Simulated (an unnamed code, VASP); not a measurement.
# Cross-check of GaP between VASP and the unnamed code, part 2 of 2

Wanted: the spread between two codes on one cell, functional and k mesh. The cell is taken from a series of runs on this material, whose earlier steps may have relaxed, scaled, displaced or heated it; both programs get it as it stands.

VASP 6.6.1 and the unnamed code.

So far: The starting structure; the unnamed code: single point, LDA, spin-orbit coupling.

## Step 3: VASP: single point, LDA, spin-orbit coupling

Level of this step: LDA, spin-orbit coupling; plane waves and PAW (Ga_d, P) (VASP).

The same cell, functional (in two slightly different forms), mesh and smearing now go to VASP, with its own data sets.

Lines of VASP's logs that name or quote its potential files are left out.

Contents of INCAR:

```
SYSTEM = GaP
PREC = Accurate
ENCUT = 400
EDIFF = 1E-06
NELM = 200
ISMEAR = -1
SIGMA = 0.02
LREAL = .FALSE.
ALGO = Normal
GGA = PW92
LNONCOLLINEAR = .TRUE.
MAGMOM = 0 0 0 0 0 0 0 0 0 0 0 0 0 0 0 0 0 0 0 0 0 0 0 0 0 0 0 0 0 0
NBANDS = 110
GGA_COMPAT = .FALSE.
LASPH = .TRUE.
LSORBIT = .TRUE.
LORBIT = 11
LWAVE = .FALSE.
LCHARG = .FALSE.
ISIF = 2
LDIPOL = .TRUE.
IDIPOL = 3
DIPOL = 0.5 0.5 0.5
LVHAR = .TRUE.
EFERMI = MIDGAP
NELMDL = -8
KPAR = 2
```

Contents of POSCAR:

```
GaP
1.0
    3.8540855109      0.0000000000      0.0000000000
    0.0000000000      5.4505000000      0.0000000000
    0.0000000000      0.0000000000     39.1000000000
Ga P
5 5
Direct
    0.0000000000      0.0531789809      0.4140094290
    0.5000000000      0.4787421440      0.4500694113
    0.0000000000      0.9833556746      0.5000000000
    0.5000000000      0.4787421440      0.5499305887
    0.0000000000      0.0531789809      0.5859905710
    0.5000000000      0.2578852108      0.3983916418
    0.0000000000      0.7262558096      0.4515372254
    0.5000000000      0.2345200346      0.5000000000
    0.0000000000      0.7262558096      0.5484627746
    0.5000000000      0.2578852108      0.6016083582
```

Contents of KPOINTS:

```
Automatic mesh
0
Gamma
6 4 1
0 0 0
```

The projector-augmented-wave data sets are Ga_d and P (LDA family, release 64).

Run with:

```console
> mpirun -np 2 vasp_ncl
```

Numbers of over 12 decimals in the logs are rounded to 6 here.

Output:

```text
[banner, memory and clock lines left out]
running    2 mpi-ranks, on    1 nodes
 distrk:  each k-point on    1 cores,    2 groups
 distr:  one band on    1 cores,    1 groups

 POSCAR found type information on POSCAR GaP
 POSCAR found :  2 types and      10 ions
|                                                                             |
|               ----> ADVICE to this user running VASP <----                  |
|                                                                             |
|     You enforced a specific xc type in the INCAR file but a different       |
|     [... a line on the potential file left out ...]
|     I HOPE YOU KNOW WHAT YOU ARE DOING!                                     |
|                                                                             |

 LDA part: xc-table for (Slater(with rela. corr.)+PW92), standard interpolation
 POSCAR, INCAR and KPOINTS ok, starting setup
 FFT: planning ... GRIDC
 FFT: planning ... GRID_SOFT
 FFT: planning ... GRID
 WAVECAR not read
 entering main loop
       N       E                     dE             d eps       ncg     rms          rms(c)
DAV:   1     0.619909541242E+03    0.61991E+03   -0.34096E+04  4448   0.123E+03
DAV:   2     0.290542027830E+02   -0.59086E+03   -0.57305E+03  4670   0.310E+02
DAV:   3    -0.457027521022E+02   -0.74757E+02   -0.73917E+02  4482   0.121E+02
DAV:   4    -0.515953750582E+02   -0.58926E+01   -0.58695E+01  4696   0.344E+01
DAV:   5    -0.517206998309E+02   -0.12532E+00   -0.12508E+00  5082   0.499E+00
DAV:   6    -0.517276161116E+02   -0.69163E-02   -0.69139E-02  5714   0.108E+00
DAV:   7    -0.517276950967E+02   -0.78985E-04   -0.78963E-04  5296   0.121E-01
DAV:   8    -0.517276994053E+02   -0.43086E-05   -0.43069E-05  5524   0.241E-02    0.100E+01
DAV:   9    -0.499171999055E+02    0.18105E+01   -0.30124E+00  5208   0.173E+01    0.596E+00
DAV:  10    -0.496273559849E+02    0.28984E+00   -0.19590E+00  3892   0.746E+00    0.161E+00
DAV:  11    -0.496123133518E+02    0.15043E-01   -0.37308E-01  4240   0.885E+00    0.833E-01
DAV:  12    -0.496149506967E+02   -0.26373E-02   -0.73043E-02  4104   0.252E+00    0.329E-01
DAV:  13    -0.496154622092E+02   -0.51151E-03   -0.13020E-02  4624   0.969E-01    0.194E-01
DAV:  14    -0.496159735092E+02   -0.51130E-03   -0.22823E-03  4054   0.594E-01    0.113E-01
[...]
DAV:  23    -0.496180846554E+02   -0.38143E-04   -0.14207E-06  2888   0.612E-03    0.144E-03
DAV:  24    -0.496180983124E+02   -0.13657E-04   -0.27349E-07  2652   0.219E-03    0.978E-04
DAV:  25    -0.496181122196E+02   -0.13907E-04   -0.31146E-07  2562   0.211E-03    0.712E-04
DAV:  26    -0.496181189090E+02   -0.66894E-05   -0.11836E-07  2572   0.129E-03    0.322E-04
DAV:  27    -0.496181223907E+02   -0.34817E-05   -0.71056E-08  2426   0.152E-03    0.234E-04
DAV:  28    -0.496181245127E+02   -0.21219E-05   -0.41356E-08  2290   0.850E-04    0.132E-04
DAV:  29    -0.496181256548E+02   -0.11421E-05   -0.37962E-08  2346   0.691E-04    0.113E-04
DAV:  30    -0.496181260176E+02   -0.36287E-06   -0.16269E-08  2180   0.731E-04
   1 F= -.49618126E+02 E0= -.49618126E+02  d E =-.203088E-10  mag=    -0.0000    -0.0000    -0.0000
```

OUTCAR, selected parts (step 3):

```text
ion  position               nearest neighbor table
   1  0.000  0.053  0.414-   7 2.31   6 2.31   6 2.31
   2  0.500  0.479  0.450-   6 2.35   7 2.35   7 2.35   8 2.36
   3  0.000  0.983  0.500-   7 2.36   9 2.36   8 2.36   8 2.36
   4  0.500  0.479  0.550-  10 2.35   9 2.35   9 2.35   8 2.36
   5  0.000  0.053  0.586-   9 2.31  10 2.31  10 2.31
   6  0.500  0.258  0.398-   1 2.31   1 2.31   2 2.35
   7  0.000  0.726  0.452-   1 2.31   2 2.35   2 2.35   3 2.36
   8  0.500  0.235  0.500-   2 2.36   4 2.36   3 2.36   3 2.36
   9  0.000  0.726  0.548-   5 2.31   4 2.35   4 2.35   3 2.36
  10  0.500  0.258  0.602-   5 2.31   5 2.31   4 2.35

  LATTYP: Found a simple orthorhombic cell.
 ALAT       =     3.8540855109
 B/A-ratio  =     1.4142135624
 C/A-ratio  =    10.1450784860

 Subroutine GETGRP returns: Found  4 space group operations
 (whereof  4 operations were pure point group operations)

The static configuration has the point symmetry C_2v.

 Found     16 irreducible k-points:

   k-points           NKPTS =     16   k-points in BZ     NKDIM =     16   number of bands    NBANDS=    110

   dimension x,y,z NGX =    28 NGY =   36 NGZ =  256
   dimension x,y,z NGXF=    56 NGYF=   72 NGZF=  512

   ENCUT  =  400.0 eV  29.40 Ry    5.42 a.u.   6.29  8.89 63.76*2*pi/ulx,y,z

   NELECT =      90.0000    total number of electrons

 k-points in reciprocal lattice and weights: Automatic mesh
   0.00000000  0.00000000  0.00000000       0.042
   0.16666667  0.00000000  0.00000000       0.083
   0.33333333  0.00000000  0.00000000       0.083
   0.50000000  0.00000000  0.00000000       0.042
   0.00000000  0.25000000  0.00000000       0.042
   0.00000000 -0.25000000  0.00000000       0.042
   0.16666667  0.25000000  0.00000000       0.083
  -0.16666667 -0.25000000  0.00000000       0.083
   0.33333333  0.25000000  0.00000000       0.083
[...]
0.33333333  0.50000000  0.00000000       0.083
   0.50000000  0.50000000  0.00000000       0.042

 dipolmoment           0.000000      0.000000      0.000000 electrons x Angstroem

 average (electrostatic) potential at core
       1 -74.2418       2 -74.0463       3 -74.1443       4 -74.0463       5 -74.2418
       6 -91.7001       7 -92.2132       8 -92.1087       9 -92.2132      10 -91.7001

 E-fermi :  -2.6621

 k-point     1 :       0.0000    0.0000    0.0000
  band No.  band energies     occupation
    ...
     86      -3.4461      1.00000
     87      -3.4212      1.00000
     88      -3.4212      1.00000
     89      -3.1032      1.00000
     90      -3.1032      1.00000
     91      -1.5227      0.00000
     92      -1.5227      0.00000
     93      -1.3045      0.00000
     94      -1.3045      0.00000
     95      -1.0416      0.00000
    ...

 k-point     2 :       0.1667    0.0000    0.0000
  band No.  band energies     occupation
    ...
     86      -4.2450      1.00000
     87      -3.6886      1.00000
     88      -3.6644      1.00000
     89      -3.5249      1.00000
     90      -3.5126      1.00000
     91      -1.0975      0.00000
     92      -1.0849      0.00000
     93      -0.4178      0.00000
     94      -0.3973      0.00000
     95      -0.1814      0.00000
    ...

 k-point     3 :       0.3333    0.0000    0.0000
  band No.  band energies     occupation
    ...
     86      -4.5840      1.00000
     87      -4.2431      1.00000
     88      -4.2327      1.00000
     89      -3.6803      1.00000
     90      -3.6611      1.00000
     91      -1.5689      0.00000
     92      -1.5569      0.00000
     93      -1.4755      0.00000
     94      -1.4751      0.00000
     95      -0.6583      0.00000
    ...

  Total       -5.0492386     -2.4911680     -0.2651155      0.0000000      0.0000000      0.0000000
  in kB       -9.8492243     -4.8593608     -0.5171437      0.0000000      0.0000000      0.0000000
  external PRESSURE =      -5.0752429 kB  Pullay stress =       0.0000000 kB

  energy-cutoff  :      400.00
  volume of cell :      821.36
      direct lattice vectors                 reciprocal lattice vectors
     3.854085511  0.000000000  0.000000000     0.259464923  0.000000000  0.000000000
     0.000000000  5.450500000  0.000000000     0.000000000  0.183469406  0.000000000
     0.000000000  0.000000000 39.100000000     0.000000000  0.000000000  0.025575448

 POSITION                                       TOTAL-FORCE (eV/Angst)
 -----------------------------------------------------------------------------------
      0.00000      0.28985     16.18777         0.000000     -0.006908      0.006473
      1.92704      2.60938     17.59771        -0.000000      0.005075     -0.002853
      0.00000      5.35978     19.55000        -0.000000      0.011768      0.000000
      1.92704      2.60938     21.50229        -0.000000      0.005075      0.002853
      0.00000      0.28985     22.91223         0.000000     -0.006908     -0.006473
      1.92704      1.40560     15.57711        -0.000000     -0.015347      0.002145
      0.00000      3.95846     17.65511        -0.000000      0.011212     -0.015317
      1.92704      1.27825     19.55000        -0.000000      0.000170      0.000000
      0.00000      3.95846     21.44489        -0.000000      0.011212      0.015317
      1.92704      1.40560     23.52289        -0.000000     -0.015347     -0.002145
 -----------------------------------------------------------------------------------
    total drift:                                0.000000      0.002317      0.000000

  FREE ENERGIE OF THE ION-ELECTRON SYSTEM (eV)
  ---------------------------------------------------
  free  energy   TOTEN  =       -49.6181260176 eV

  energy  without entropy=      -49.6181260176  energy(sigma->0) =      -49.61812602

 vacuum level on the upper side and lower side of the slab         2.452         2.452

 Spin-Orbit-Coupling matrix elements
 Ion:    1  E_soc:     -0.0122864
 Ion:    2  E_soc:     -0.0122219
 Ion:    3  E_soc:     -0.0122809
 Ion:    4  E_soc:     -0.0122219
 Ion:    5  E_soc:     -0.0122864
 Ion:    6  E_soc:     -0.0010718
 Ion:    7  E_soc:     -0.0009905
 Ion:    8  E_soc:     -0.0009598
 Ion:    9  E_soc:     -0.0009905
 Ion:   10  E_soc:     -0.0010718

 total charge
# of ion       s       p       d       tot
------------------------------------------
    1        0.943   0.763   9.994  11.700
    2        0.876   0.863  10.016  11.755
    3        0.877   0.865  10.010  11.752
    4        0.876   0.863  10.016  11.755
    5        0.943   0.763   9.994  11.700
    6        1.070   1.438   0.000   2.508
    7        1.029   1.517   0.000   2.546
    8        1.028   1.510   0.000   2.537
    9        1.029   1.517   0.000   2.546
   10        1.070   1.438   0.000   2.508
--------------------------------------------------
tot          9.740  11.536  50.031  71.306

 magnetization (x)
# of ion       s       p       d       tot
------------------------------------------
    1        0.000   0.000   0.000   0.000
    2       -0.000  -0.000   0.000  -0.000
    3        0.000   0.000   0.000   0.000
    4        0.000   0.000  -0.000   0.000
    5       -0.000  -0.000  -0.000  -0.000
    6       -0.000  -0.000   0.000  -0.000
    7        0.000  -0.000   0.000  -0.000
    8        0.000   0.000   0.000   0.000
    9       -0.000   0.000   0.000   0.000
   10        0.000   0.000   0.000   0.000
--------------------------------------------------
tot          0.000   0.000   0.000   0.000

 magnetization (y)
# of ion       s       p       d       tot
------------------------------------------
    1        0.000   0.000  -0.000  -0.000
    2        0.000  -0.000   0.000  -0.000
    3        0.000   0.000   0.000   0.000
    4        0.000   0.000   0.000   0.000
    5        0.000   0.000   0.000   0.000
    6        0.000   0.000   0.000   0.000
    7        0.000   0.000   0.000   0.000
    8        0.000   0.000   0.000   0.000
    9        0.000  -0.000   0.000  -0.000
   10        0.000  -0.000   0.000  -0.000
--------------------------------------------------
tot          0.000   0.000   0.000   0.000

 magnetization (z)
# of ion       s       p       d       tot
------------------------------------------
    1        0.000   0.000  -0.000  -0.000
    2        0.000   0.000  -0.000  -0.000
    3        0.000   0.000   0.000   0.000
    4        0.000   0.000  -0.000  -0.000
    5        0.000   0.000  -0.000  -0.000
    6        0.000   0.000   0.000   0.000
    7       -0.000   0.000   0.000   0.000
    8        0.000   0.000   0.000   0.000
    9       -0.000   0.000   0.000   0.000
   10        0.000   0.000   0.000   0.000
--------------------------------------------------
tot         -0.000   0.000  -0.000   0.000

[... 3 further parts left out ...]
```

## Step 4: Differences

Known differences besides the potentials themselves: spin-orbit coupling enters by fully relativistic files in the unnamed code and inside the spheres in VASP; the unnamed code cuts the interaction across the vacuum, VASP repeats the sheet with a dipole correction (LDIPOL); the cutoff is 420 eV in the unnamed code and 400 eV in VASP; VASP's log shows a relativistic correction to its local exchange, the unnamed code's none. Total energies have different zeros and are not compared.

The two programs side by side:

```
              quantity  unnamed  VASP  difference
gap on the k mesh (eV)   0.882  0.882       0.000
```

A gap on the mesh is an upper bound, since the band edges may lie between its points. Where the cell holds vacuum, a pressure given here is an average over it and none of the material.

## Step 5: What came out

| Quantity | Value |
| --- | --- |
| difference in gap on the k mesh (single point, LDA, spin-orbit coupling) | -1.0e-4 eV |

In words: The difference in gap on the k mesh is -1.0e-4 eV (single point, LDA, spin-orbit coupling), within the 0.08 eV picked in this series as the mark of a large difference. Such differences can come from data sets, numerical settings and the points named under the comparisons, not from the functional's error against experiment.

[Lines on the potential files, build, host, timing and source positions are cut from VASP's logs without a mark.]

[Logs are printed without paths, hosts, clocks, repeated set-up lines and the standing remarks that a program may print on its own settings, such as how far it seeks lower states.]

[Hosts, paths, dates, database ids (printed as entryN), source tags and the programs' standing remarks are cut or masked in the printed files.]

[VASP runs that did not converge can be left out without a line of their own.]
